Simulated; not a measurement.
# Trial structures of GeAs4: starts and ends

Computed with DFT PBE, scalar-relativistic, plane waves, PAW. All cells share a 420 eV cutoff and Γ-centred k meshes spaced about 0.3 Å⁻¹ or finer (0.25 for metals, 2π included). No spin polarisation in the final relaxations.

Each guess was relaxed in cell and atoms at zero pressure, within the symmetry of its start. All energies are static (0 K, no zero-point motion). Coordination counts As atoms around Ge (those within 1.25 times the shortest such distance or 1.15 times the sum of covalent radii, 1.27 where that leaves under three; the shortest distance is added where it exceeds 1.18 times the sum of covalent radii).

```tsv
guess	made from	start group	V start (Å³/atom)	end group	V end (Å³/atom)	coordination at the end	gap on mesh (eV)	E over the lowest end (meV/atom)
1	random cell	Cmm2	26.5	Cmm2	33.9	Ge 4	0.59	0
2	random cell	I4mm	26.1	?	?	?	?	?
3	random cell	P3m1	25.8	P3m1	25.2	Ge 4	0	46
4	random cell	Cmmm	26.2	Cmmm	26.2	Ge 4	0	64
5	TiAu4 type	I4/m	20.6	I4/m	23.8	Ge 4	0	9
6	LaZn4 type	Cmcm	25.6	Cmcm	22.0	Ge 6	0	99
```

Guess 2 as it starts:

Space group I4mm (No. 107). a = 5.265 Å, b = 5.265 Å, c = 9.433 Å, α = 90.00°, β = 90.00°, γ = 90.00°
```
atom  site  symmetry       x       y       z
  Ge    2a       4mm  0.5000  0.5000  0.2670
  As    4b      2mm. 0.5000  0.0000  0.0721
  As    4b      2mm. 0.5000  0.0000  0.3284
```

Question: Predict the end of this guess and its energy over the lowest end.

Answer: It ends in space group I4/mmm (No. 139), with a = 3.899 Å, c = 14.202 Å, 21.6 Å³/atom and no gap. It lies 57 meV/atom over the lowest end, above guess 3 and within the noise of guess 4. Counting As atoms around Ge, this end has Ge 8 from 2.9 Å and the lowest (guess 1) has Ge 4. The lowest (guess 1) holds As–As units of three or more atoms (shortest 2.55 Å); in this end the shortest As–As distance is 2.76 Å, near bonding range too.

```xyz
5
Lattice="-1.9496 1.9496 7.1009 1.9496 -1.9496 7.1009 1.9496 1.9496 -7.1009" Properties=species:S:1:pos:R:3 pbc="T T T"
Ge    0.0000    0.0000    7.1009
As    0.0000    1.9496    4.9297
As    1.9496    0.0000    4.9297
As    1.9496    0.0000    2.1712
As    0.0000    1.9496    2.1712
```

Formation energies are uncorrected and refer to the elements' standard structures at the same level.

Question: Is the lowest end bound against the elements?

Answer: No: its formation energy is +0.202 eV/atom. A positive value: parting into the elements would lower its energy.

For metals, differences of a few meV/atom aren't resolved. Weakly bound directions are ill-defined at this level, which has no dispersion term (Cmm2), and this can change margins and order among such cells. Kohn–Sham gaps at this level usually fall short of measured ones. The reference form of As is held partly by dispersion forces, which this level lacks. The Cmm2 cell has imaginary phonons, to 26i cm⁻¹, and moving its atoms led to a cell 45 meV/atom lower. Without a clear test, and held by symmetry: I4/m, P3m1, I4/mmm, Cmmm and Cmcm. A lower structure may well exist outside this small set. Some types were kept out of the candidates beforehand, so the set may lack a known form.

The lowest end is the only one with a gap, and also by far the most open. Four-coordinate Ge and As–As links of 2.55 Å, close to a normal single bond, suggest that directional covalent bonding meets most valences there. In the I4/mmm end, eight Ge neighbours from 2.9 Å don't amount to eight full bonds, and As–As contacts of 2.76 Å are stretched too. Electrons are probably shared over many weak contacts, in keeping with the missing gap. Coordination alone doesn't set the order, though: the four-coordinate ends span 0 to 64 meV/atom, overlapping the eight-coordinate one, so bond angles and the As network must matter as well.

Ge and As have similar electronegativities, so mixing them brings little ionic gain to offset the loss of the elements' well-satisfied bonding. Even the further drop of 45 meV/atom is too small to cancel the formation energy of +0.202 eV/atom. None of the cells computed therefore supports a GeAs4 compound stable against the elements.

Cost: 12 of the runs behind this (inputs of 5 to 10 atoms; 2 unconverged or failed) lasted 63 s to 9 min of wall time each (median 3.4 min), on one thread of AMD EPYC 7R43 (Zen 3). Launch command: `dft run input.yaml --threads 1 --pin off --max-ram 2560MiB --backend cpu --events-out ev --progress --plain --runs-dir out`. The hosts were shared, so the times are rough. The program was a development build.
